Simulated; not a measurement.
Ca₂TeSe as one 4-atom ordering (R-3m) on the rocksalt lattice, relaxed with r2SCAN: 5 runs, each a calculation of independent-particle optics. It is trigonal, R-3m (No. 166); a = 4.349 Å, c = 21.387 Å in the conventional setting, 29.20 Å³ an atom. Se has 6 Ca at 3.01 Å; Te has 6 Ca at 3.15 Å; Ca has 3 Se at 3.01 Å and 3 Te at 3.15 Å. Values at 0 K without nuclear motion; spin polarisation is off, and the phase may be a hypothetical one.

```yaml
crystal:
  lattice:
    - [2.17460, 1.25551, 7.12899]
    - [-2.17460, 1.25551, 7.12899]
    - [0.00000, -2.51102, 7.12899]
  atoms:
    - { symbol: Se, position: [0.00000, 0.00000, 0.00000] }
    - { symbol: Te, position: [0.50000, 0.50000, 0.50000] }
    - { symbol: Ca, position: [0.25538, 0.25538, 0.25538] }
    - { symbol: Ca, position: [0.74462, 0.74462, 0.74462] }
```

On meshes this coarse, single peaks can be features of the mesh. No local fields, no excitons; the zone sum runs over the cells of the mesh, and ε∞ includes the bands left out of the spectrum. Up to four peaks are listed, those above 15 % of the tallest and inside the complete range; the four can differ from row to row. Rows marked drawn have settings drawn at random (some not listed).

```csv
functional,k mesh,broadening (eV),scissors (eV),range (eV),settings,direct gap on the mesh before scissors (eV),ε∞ xx,ε∞ yy,ε∞ zz,complete up to (eV),tallest peaks of mean ε₂ (eV)
PBE,6×6×6,0.1,0.00,0–13,chosen,2.44,6.77,6.77,6.77,13.0,3.30 4.45 5.10 6.05
r2SCAN,6×6×6,0.1,0.00,0–13,chosen,2.86,5.82,5.82,5.84,13.0,5.00 5.70 6.00 6.65
PBE,6×6×6,0.1,0.88 (to HSE06),0–13,chosen,2.44,5.91,5.91,5.92,13.0,4.20 5.35 6.00 6.95
r2SCAN,4×4×4,0.25,2.50,0–6,drawn,2.85,4.41,4.41,4.42,6.0,none
PBE,4×4×4,0.03,1.00,0–30,drawn,2.44,5.82,5.82,5.83,30.0,5.45 6.00 6.15 6.35
```

The fundamental gap is indirect (1.55 eV with PBE on 6×6×6); the table holds the direct one.

Spin-orbit coupling is left out, which matters wherever the heavy atoms make up the band edges.

Timing: 5 timed runs behind this (inputs of 4 atoms) took 21 s to 1.7 min of wall time each (median 50 s), on 4 threads of Arm Neoverse V2. Launch command: `dft run input.yaml --threads 4 --pin off --max-ram 3686MiB --backend cpu --events-out ev --progress --plain --runs-dir out`. The hosts were shared, and the program was a development build.
